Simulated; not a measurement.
**Relaxation of Ti3Sb**

Aim: in Ti3Sb, a known structure type filled with other elements, at an estimated volume, relax cell and atoms, then read levels, charges and fields where it ends.

Method: DFT, r2SCAN, no spin polarisation, plane waves, PAW.

## (1) The cell

Symmetry: Pm-3n, No. 223, cubic system. The conventional cell has a = 4.999 Å, b = 4.999 Å, c = 4.999 Å, α = 90.00°, β = 90.00°, γ = 90.00°. Around Sb (site symmetry m-3) lie 12 Ti at 2.79 Å. Around Ti (site symmetry -4m2) lie 2 Ti at 2.50 Å and 4 Sb at 2.79 Å.

The coordinates stand in the input below.

It starts from an earlier solution of the starting cell (checkpoint.read).

## (2) Relaxing

input.yaml

```yaml
crystal:
  lattice:
    - [4.99933692, 0.0, 0.0]
    - [0.0, 4.99933692, 0.0]
    - [0.0, 0.0, 4.99933692]
  atoms:
    - { symbol: Sb, position: [0.0, 0.0, 0.0] }
    - { symbol: Sb, position: [0.5, 0.5, 0.5] }
    - { symbol: Ti, position: [0.25, 0.0, 0.5] }
    - { symbol: Ti, position: [0.5, 0.75, 0.0] }
    - { symbol: Ti, position: [0.75, 0.0, 0.5] }
    - { symbol: Ti, position: [0.5, 0.25, 0.0] }
    - { symbol: Ti, position: [0.0, 0.5, 0.75] }
    - { symbol: Ti, position: [0.0, 0.5, 0.25] }
  symmetry: { tolerance: 0.0003 }
kpoints:
  mp_grid: { grid: [7, 7, 7], shift: [0, 0, 0] }
magnetization:
  spin_polarized: false
scf:
  occupations: { method: fermi_dirac }
  lower_state_search: "off"
hamiltonian:
  pseudopotentials: { kind: paw }
  xc: r2scan
basis:
  ecutwfc: 500
  fft_grid_basis: typed
relax:
  max_steps: 60
  cell: { p_target: 0.0 }
output:
  forces: true
  stress: true
  eigenvalues: true
  bader: true
  populations: true
  elf: true
  write_potential: true
  volumetric_format: npy
  dos:
    e_range: [-12, 8]
    de: 0.05
    projected: { site_lists: { Sb: [Sb], Ti: [Ti] } }
  write_density: true
checkpoint:
  read: saved_state
```

The run is started by

```console
dft run input.yaml --threads 2 --pin off --max-ram 3584MiB --backend cpu --events-out ev --progress --plain --runs-dir out
```

Before running it: what results should come out? Wanted: moves; energy gained; largest move; cell; volume; pressure at the end; character; Bader charges.

As calculated:

| quantity | value |
| --- | --- |
| moves | 3 |
| energy gained | 107.9 meV/atom |
| largest move | 0.00 Å |
| space group (0.01 Å), before / after | Pm-3n / Pm-3n |
| cell | a = 5.204 Å, b = 5.204 Å, c = 5.204 Å, α = 90.00°, β = 90.00°, γ = 90.00° |
| volume | 17.62 Å³/atom (+12.8 %) |
| pressure at the end | 0.02 GPa |
| formation energy (elements from separate runs) | -0.44 eV/atom |
| character | metal |
| density of states, mean within 0.25 eV of the Fermi level | 13 per eV per cell |
| Bader charges | Sb -1.83, Ti +0.61 e |

What this shows: The volume grew by 12.8 %, and the atoms end where they began within the cell; the energy fell by 107.9 meV per atom. The run held to 48 symmetry operations, so a lower structure without them is not ruled out. It is a metal; within 0.25 eV of the Fermi level the density of states averages 13 per eV per cell, mostly Ti d (88 %). Ti loses most charge (+0.61 e on average) and Sb gains most (-1.83 e). Against the elements' reference phases (Sb A7 rhombohedral, Ti hcp; separate runs with the same functional) the formation energy is -0.44 eV per atom, so it holds against falling apart into elements.

Caveats: many states at the Fermi level without spin polarisation, so a magnetic state may lie lower.

Run time: the run behind this (8 atoms in its input) took 1.9 min on 2 threads of Arm Neoverse V1. The host was shared, and the program was a development build.
